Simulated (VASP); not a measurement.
**SrSnO3 (distorted cubic perovskite): one PBE single-point calculation in two programs**

```
Sr Sn O
1.0
     4.07620   -0.04310   -0.02070
    -0.04310    4.14410    0.04890
    -0.02070    0.04890    3.96410
Sr Sn O
1 1 3
Direct
  0.00460 0.01560 0.99630
  0.50260 0.50660 0.49530
  0.50960 0.49990 0.00090
  0.50570 0.00450 0.48970
  0.00060 0.51290 0.51180
```

Each program uses its own PAW datasets. VASP's cell holds 42 valence electrons and the unnamed code's 42. The unnamed code's stress includes a Pulay correction; VASP's doesn't.

Cutoffs: 520 eV in VASP, 420 eV in the unnamed code. k meshes: 6×6×6 and 6×6×6.

```json
{"": "gap between bands v and c on the k mesh", "VASP": "1.42 eV", "unnamed code": "1.44 eV"}
{"": "least direct gap on the k mesh", "VASP": "2.17 eV", "unnamed code": "2.18 eV"}
{"": "pressure", "VASP": "6.4 GPa", "unnamed code": "5.8 GPa"}
{"": "largest force", "VASP": "0.59 eV/Å", "unnamed code": "0.59 eV/Å"}
```

Forces (eV/Å), VASP:

```tsv
atom	Fx	Fy	Fz
Sr	-0.074	-0.099	-0.012
Sn	-0.154	0.026	0.567
O	-0.074	-0.039	-0.587
O	-0.065	0.195	0.094
O	0.367	-0.083	-0.062
```

unnamed code:

```tsv
atom	Fx	Fy	Fz
Sr	-0.074	-0.094	-0.013
Sn	-0.147	0.029	0.561
O	-0.074	-0.040	-0.579
O	-0.065	0.189	0.094
O	0.361	-0.085	-0.062
```

The PBE single point behind this (5 atoms in its input) needed 3.3 min of wall time on one MPI rank of Intel Xeon Platinum 8488C. Launch command: `mpirun -np 1 vasp_std`. The host was shared with other jobs.
